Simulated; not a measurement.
## Be₂CdS₃: computed properties

Method: DFT PBE, scalar-relativistic, plane waves, PAW.

Plane waves to 420 eV, a k mesh through Γ of 6×6×4 on the computed 12-atom cell and Gaussian smearing (0.02 eV); no spin polarisation.

The structure is relaxed at this level of theory with its symmetry kept, and needn't be the ground state of this composition.

Space group Cmc2_1 (No. 36), orthorhombic, a = 3.615 Å, b = 19.533 Å, c = 6.132 Å. Be on its first site has 4 S at 2.14–2.22 Å; around Be on its second site lie 4 S at 2.11–2.15 Å; around Cd lie 4 S at 2.50–2.58 Å; S on its first site has 3 Be at 2.14–2.15 Å and 1 Cd at 2.58 Å; S on its second site has 3 Be at 2.15–2.22 Å and 1 Cd at 2.55 Å; S on its third site has 2 Be at 2.11 Å and 2 Cd at 2.50 Å.

| Property | Result |
| --- | --- |
| Volume per atom | 18.04 Å³ |
| Formation energy from the elements' standard states (uncorrected) | -0.835 eV/atom |
| Kohn–Sham band gap | 2.50 eV |
| Orbital (Löwdin) character of the top 1 eV of the valence band | S 3p 92 % |

The cell was found from a structure generator's guess, not taken from experiment. Kohn–Sham gaps at this level usually fall short of measured ones.

Wall time of the runs with 12 atoms in the input, where recorded: PBE cell relaxation, 24 s; PBE single point, 92 s. They ran on 4 threads of Arm Neoverse V2. The times give a sense of scale, and aren't a controlled comparison. The hosts were shared, and the program was a development build.
